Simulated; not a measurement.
input.yaml

```yaml
crystal:
  lattice:
    - [3.2473309378, 0.0, 0.0]
    - [-1.6236654689, 2.8122710866, 0.0]
    - [0.0, 0.0, 10.3732180917]
  atoms:
    - { symbol: Sc, position: [0.0, 0.0, 0.0] }
    - { symbol: Sc, position: [0.0, 0.0, 0.5] }
    - { symbol: Sc, position: [0.3333333333, 0.6666666667, 0.25] }
    - { symbol: Sc, position: [0.6666666667, 0.3333333333, 0.75] }
hamiltonian:
  xc: pbesol
  pseudopotentials:
    kind: paw
    paw:
      Sc: "pseudopotentials/Sc.paw"
basis:
  ecutwfc: 420
  fft_grid_basis: typed
kpoints:
  mp_grid: { grid: [15, 15, 4], shift: [0, 0, 0] }
magnetization:
  spin_polarized: false
scf:
  occupations: { method: fermi_dirac, width: 0.1 }
```

Terminal output

```
Warning: the record states the generating functional pbe (its physics header spells it `PBE`), which answers neither for hamiltonian.xc's functional nor for the pbesol family's — results may be inconsistent (PPs are generated against a specific XC)
Engine: dft, aarch64-unknown-linux-gnu
Pseudopotentials: kind: paw
Pseudopotential: Sc, paw, valence charge 11, recommended cutoff 420 eV (normal) 
Functional definition: PBEsol
  exchange = pbesol_x
  correlation = pbesol_c
Crystal: 4 atoms, lattice volume = 94.732 Å³
Basis set: ecut = 420 eV, 1895 PW (Γ)
Bands: 27, of which v1, the nominal top of the filled ones, is band 22 counted from 1 (21 counted from 0)
Symmetry: 24 space group operations
Space group: P63/mmc (ITA 194), of the structure as read, at distance tolerance 4.6e-5 Å
k-points: 81 of 900
Non-local potential: Sc, projectors of the file, l = 0: 3, l = 1: 2, l = 2: 3, l = 3: 1
PAW form: soft (Blöchl's): semilocal exchange-correlation on the pseudo side does not see the compensation charge
PAW frozen core: Sc, regenerated for the run's functional, and the local potential with it (the file was generated under x = pbe(κ = 0.804, μ = 0.2195149727645171), c = pbe(β = 0.06672455060314922))
PAW one-centre angular grid: Sc, 590 points (default); XC on 64 Gauss nodes
Initial density: superposition of atomic densities (neutral atoms: chi_scale 0, normalization atom), corrected by the library's trained network
Initial wavefunctions: pseudopotential atomic-orbital guess
Functional: x = pbesol(κ = 0.804, μ = 0.12345679012345678), c = pbesol(β = 0.046)
SCF iter   1: F=—  HF=-8445.515123 eV  |F-HF|=—  |Δ(HF+E_count)|=         —  Δρ=4.05e-3  dr2=1.79e-2  ethr=1.77e-3  ⟨swp⟩=3.9  Hψ=17569  notcnv=0
automatic band count: the SCF goes on with 32 bands, as 27 were too few: the levels above may hold too much charge
SCF iter   2: F=—  HF=-8445.510906 eV  |F-HF|=—  |Δ(HF+E_count)|=   4.22e-3  Δρ=1.82e-3  dr2=3.55e-3  ethr=4.08e-5  ⟨swp⟩=2.2  Hψ=4035  notcnv=0
SCF iter   3: F=—  HF=-8445.510241 eV  |F-HF|=—  |Δ(HF+E_count)|=   6.65e-4  Δρ=2.85e-4  dr2=4.93e-5  ethr=8.06e-6  ⟨swp⟩=3.0  Hψ=4758  notcnv=0
SCF iter   4: F=—  HF=-8445.510255 eV  |F-HF|=—  |Δ(HF+E_count)|=   1.36e-5  Δρ=4.15e-5  dr2=1.78e-6  ethr=1.12e-7  ⟨swp⟩=2.0  Hψ=3041  notcnv=0
iter 5 did not close the SCF: its close was put off for the readings that it lacked (scf_convergence_deferred on its scf_iter line)
SCF iter   5: F=-8445.510254 eV  HF=-8445.510254 eV  |F-HF|=1.01e-8  |Δ(HF+E_count)|=   1.34e-7  Δρ=7.68e-6  dr2=5.29e-8  ethr=4.06e-9  ⟨swp⟩=1.6  Hψ=2937  notcnv=0
SCF iter   6: F=-8445.510254 eV  HF=-8445.510254 eV  |F-HF|=9.30e-10  |Δ(HF+E_count)|=   4.14e-9  Δρ=1.58e-6  dr2=2.40e-9  ethr=1.20e-10  ⟨swp⟩=1.0  Hψ=5956  notcnv=0
SCF 1 converged in 6 iterations: F = -8445.510254 eV  dr2 = 2.40e-9
SCF converged after 6 iterations
Free energy (F): -8445.510254 eV
Harris-Foulkes:  -8445.510254 eV  (|F-HF|=9.30e-10)
Internal energy: -8445.271504 eV  (E = F + TS)
E sigma→0 (E₀):  -8445.390879 eV
Entropy (-TS):   -0.238750 eV (-59.688 meV/atom)
Fermi energy:    9.644721 eV
--- Per-component energies (eV) ---
  E_band       = -650.621757
  E_kinetic    = 1042.779457
  E_local      = -3308.536067  (includes V_loc(G=0)·N_el)
  E_nonlocal   = 338.411509
  E_hartree    = 1127.059054
  E_xc         = -412.490469
  E_vxc        = -513.044678  (∫ρ·V_xc dr)
  E_paw        = -3728.548885  (= ΣΔE_a)
  E_vpaw       = -464.351605  (= ΣTr[D̂ρ^β])
  E_aug_tail   = 0.000039  (compensation charges beyond the density's cutoff)
  E_ewald      = -3504.462241
  E_core_change = 0.516100  (= ΣΔE_core)
  E_smearing   = -0.238750  (= −TS)
  E_closure    = 0.000000  (closes the sum)
  Σ components = -8445.510254   (vs F -8445.510254, Δ=0.00e0)
```

The run behind this (4 atoms in its input) took 4.7 s on 2 threads (processor not recorded). The program was a development build.
